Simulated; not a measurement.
In2O3 at a changed volume: Field gradients at the nuclei

The cell is an entry of the Crystallography Open Database (COD), relaxed with PBE at fixed cell and then changed (volume scaled by 0.94, ions relaxed).

```xyz
10
Lattice="2.6875 1.5516 4.7379 -2.6875 1.5516 4.7379 0.0000 -3.1033 4.7379" Properties=species:S:1:pos:R:3 pbc="T T T"
In    0.0000    0.0000    5.0996
In    0.0000    0.0000    2.0073
In    0.0000    0.0000    9.1142
In    0.0000    0.0000   12.2065
O    -1.1039    1.5516    8.2914
O    -0.7918   -1.7318    8.2914
O     1.8957    0.1802    8.2914
O     1.1039   -1.5516    5.9224
O     0.7918    1.7318    5.9224
O    -1.8957   -0.1802    5.9224
```

Atoms are numbered from 1 in the order listed; like atoms form one site, named after its first atom.

Computed with an electronic-structure code: DFT, PBE, plane waves and PAW, scalar-relativistic, 420 eV cutoff, Γ-centred 7×7×7 k-points, Fermi–Dirac smearing 0.02 eV.

V_zz is the principal component of the electric field gradient with the largest magnitude, η = (V_xx − V_yy)/V_zz and C_Q = eQV_zz/h.

¹¹³In: I = 9/2, Q = 761.0 mb; ¹⁷O: I = 5/2, Q = -25.58 mb. Quadrupole moments are those of Pyykkö's year-2017 table.

Q: Give the quadrupolar parameters of the distinct sites.

A: 

```csv
site,atoms (order as listed),first shell,"V_xx, V_yy, V_zz (10²¹ V/m²)",η,C_Q (MHz)
In,"1, 2, 3, 4",6 O at 2.07–2.21 Å,"-2.77, -2.77, 5.54",0.00,102
O,"5, 6, 7, 8, 9, 10",4 In at 2.07–2.21 Å,"0.82, 3.16, -3.97",0.59,2.46
```

An axis of threefold or higher order runs through In, so V_zz lies along it and η is zero.

Without spin–orbit coupling (the program notes it for In) the gradients can shift by some per cent, and by up to a factor of two, as the program warns. At this changed cell the PBE pressure is 22 GPa.

The run behind this (10 atoms in its input) took 11 s of wall time on 4 threads of Arm Neoverse V2, with a peak memory of 0.62 GiB. Launch command: `dft run input.yaml --threads 4 --pin off --max-ram 8192MiB --backend cpu --events-out ev --progress --plain --runs-dir out`. The host was shared, and the program was a development build.
